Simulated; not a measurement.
Cu Kα1 powder pattern (kinematic, no thermal factors).
2θ (°) (relative intensity): 17.08 (15), 19.84 (31), 26.29 (35), 34.56 (19), 34.72 (15), 38.94 (100), 40.16 (12), 40.30 (7), 44.07 (9), 49.80 (33), 52.91 (1), 54.11 (5), 54.23 (6), 57.07 (5), 57.28 (9), 62.23 (20), 64.85 (21), 65.05 (3), 65.91 (6), 68.55 (3), 72.89 (4), 73.17 (13), 73.27 (2), 75.89 (13), 76.42 (2), 76.79 (2), 79.19 (4), 79.37 (4), 83.33 (3), 83.60 (6), 86.05 (2), 86.74 (2), 87.02 (3), 89.64 (2)

The pattern is computed from a structure relaxed with the program, DFT PBE, scalar-relativistic, plane waves, PAW. No spin polarisation. Its elements are Hf, N, Ti.

Problem. Give the structure.

Solution. HfTi$_{5}$N$_{6}$.
Space group P-62m (No. 189). a = 5.164 Å, b = 5.164 Å, c = 5.187 Å, α = 90.00°, β = 90.00°, γ = 120.00°
| atom | site | symmetry | x | y | z |
| --- | --- | --- | --- | --- | --- |
| Hf | 1a | -62m | 0.0000 | 0.0000 | 0.0000 |
| Ti | 3g | m2m | 0.3349 | 0.0000 | 0.5000 |
| Ti | 2c | -6.. | 0.6667 | 0.3333 | 0.0000 |
| N | 6i | ..m | 0.0000 | 0.6600 | 0.7462 |

A pattern alone doesn't exclude other cells with like lines; this is the one computed.

The cell was found from a structure generator's guess, not taken from experiment.

Wall time of the runs with 12 atoms in the input, where recorded: PBE single point, 69 s; PBE cell relaxation, 96 s. They ran on 4 threads of Intel Xeon at 2.7 GHz. The times give a sense of scale, and aren't a controlled comparison. The hosts were shared, and the program was a development build.
